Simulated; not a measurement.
## Al3BP2: start and end of a relaxation

The cell of Al3BP2 is invented: random cell by space group and Wyckoff sites (P-6m2, No. 187). Its size is a rough estimate.

start.cif

```cif
data_structure
_symmetry_space_group_name_H-M 'P 1'
_symmetry_Int_Tables_number 1
_cell_length_a 3.8945
_cell_length_b 3.8945
_cell_length_c 7.8431
_cell_angle_alpha 90.000
_cell_angle_beta 90.000
_cell_angle_gamma 120.000
_cell_volume 103.02
loop_
_atom_site_label
_atom_site_type_symbol
_atom_site_fract_x
_atom_site_fract_y
_atom_site_fract_z
_atom_site_occupancy
Al1 Al 0.66667 0.33333 0.73142 1
Al2 Al 0.66667 0.33333 0.26858 1
Al3 Al 0.33333 0.66667 0.00000 1
B1 B 0.66667 0.33333 0.50000 1
P1 P 0.66667 0.33333 0.00000 1
P2 P 0.00000 0.00000 0.00000 1
```

Computed with DFT PBE, scalar-relativistic, plane waves, PAW. Cutoff 420 eV, Gaussian smearing, Γ-centred meshes. Cell and atoms relax first on a coarse mesh and then on a finer one. In between, the cell is made exact in the group found at 0.06 Å. In metals the finer mesh still leaves noise of several meV/atom or more. The steps can't lower the symmetry of their start. No spin polarisation.

end.cif

```cif
data_structure
_symmetry_space_group_name_H-M 'P 1'
_symmetry_Int_Tables_number 1
_cell_length_a 4.3570
_cell_length_b 4.3570
_cell_length_c 8.8210
_cell_angle_alpha 90.000
_cell_angle_beta 90.000
_cell_angle_gamma 120.000
_cell_volume 145.02
loop_
_atom_site_label
_atom_site_type_symbol
_atom_site_fract_x
_atom_site_fract_y
_atom_site_fract_z
_atom_site_occupancy
Al1 Al 0.66667 0.33333 0.73131 1
Al2 Al 0.66667 0.33333 0.26869 1
Al3 Al 0.33333 0.66667 0.00000 1
B1 B 0.66667 0.33333 0.50000 1
P1 P 0.66667 0.33333 0.00000 1
P2 P 0.00000 0.00000 0.00000 1
```

The symmetry stays P-6m2 (No. 187). The volume per atom grows by 40.8 %, from 17.2 to 24.2 Å³. The shortest distance goes from 1.82 Å (Al–B) to 2.04 Å (Al–B). The energy falls by about 0.55 eV/atom (the start's value is from the coarse mesh).

```json
{"Volume per atom": "24.17 Å³", "Density": "1.76 g/cm³", "Energy over the elements": "+1.11 eV/atom", "Gap on the 12×12×4 mesh of the 6-atom cell": "0 eV (a metal)"}
```

Energies over the elements count from the elements' standard structures at the same level, with no fitted energy shifts. The references include black phosphorus. A positive value: parting into the elements would lower its energy.

The last run used Gaussian smearing of 0.10 eV. The reference form of P is held partly by dispersion forces, which this level lacks. A structure relaxed within its symmetry needn't be a true minimum. In all, the 3 runs took 2.6 min on 1 thread of Intel(R) Xeon(R) Processor @ 2.70GHz, with other jobs on the host. Another cell of Al3BP2 relaxed alike, in P1, lies 1.24 eV/atom lower, so this cell isn't the stable form at this level.
